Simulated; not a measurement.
The elements of this relaxed trial crystal are hidden behind letters.

```
lattice vectors (Å)
   2.6800    0.0000    0.0000
  -1.3400    2.3209    0.0000
   0.0000    0.0000    8.2338
fractional positions
X 0.6667 0.3333 0.0000
Z 0.3333 0.6667 0.7494
Z 0.3333 0.6667 0.2506
Z 0.6667 0.3333 0.5000
```

All numbers below come from DFT PBE, scalar-relativistic, plane waves, PAW. Settings of the last relaxation (4-atom cell): 420 eV, 18×18×6 k points, Gaussian smearing of 0.10 eV, no spin polarisation.

| Item | Value |
| --- | --- |
| Space group | P-6m2 (No. 187) |
| Conventional cell | a = 2.680 Å, c = 8.234 Å |
| Volume per atom | 12.80 Å³ |
| Density | 7.06 g/cm³ |
| Energy over the elements | −0.06 eV/atom |
| Gap on the 18×18×6 mesh of the 4-atom cell | 0 eV (a metal) |

Energies are uncorrected and count from the elements' standard states at the same level.

Task: X is a p-block element of period 3 and Z is a d-block element of period 4. Which elements are they?

Result: X = Al, Z = Cu, so the formula is AlCu3. Density times volume gives a mean mass of 7.06 × 12.80/1.6605 = 54.4 u per atom, and this set has 54.4 u. Among the elements that the hints allow, noble gases aside, only these give it. Around Al lie 6 Cu at 2.58 Å and 6 Al at 2.68 Å; around Cu on a site of symmetry 3m lie 9 Cu at 2.57–2.68 Å and 3 Al at 2.58 Å; Cu on a site of symmetry -6m2 is surrounded by 12 Cu at 2.57–2.68 Å.

Symmetry constrained the relaxation, so the result can be a saddle point. Another cell of AlCu3 relaxed alike, in Cmmm, lies 87 meV/atom lower, so this cell isn't the stable form at this level.

Wall-clock times with 4 atoms in the input, where recorded: PBE single point, 1.4 s; PBE cell relaxation (3 runs), 7 s to 4.6 min each. They ran on one thread of Intel Xeon 6975P-C (Granite Rapids). Launch command: `dft run input.yaml --threads 1 --pin off --max-ram 2560MiB --backend cpu --events-out ev --progress --plain --runs-dir out`. The times give a sense of scale, and aren't a controlled comparison. The hosts were shared, and the program was a development build.
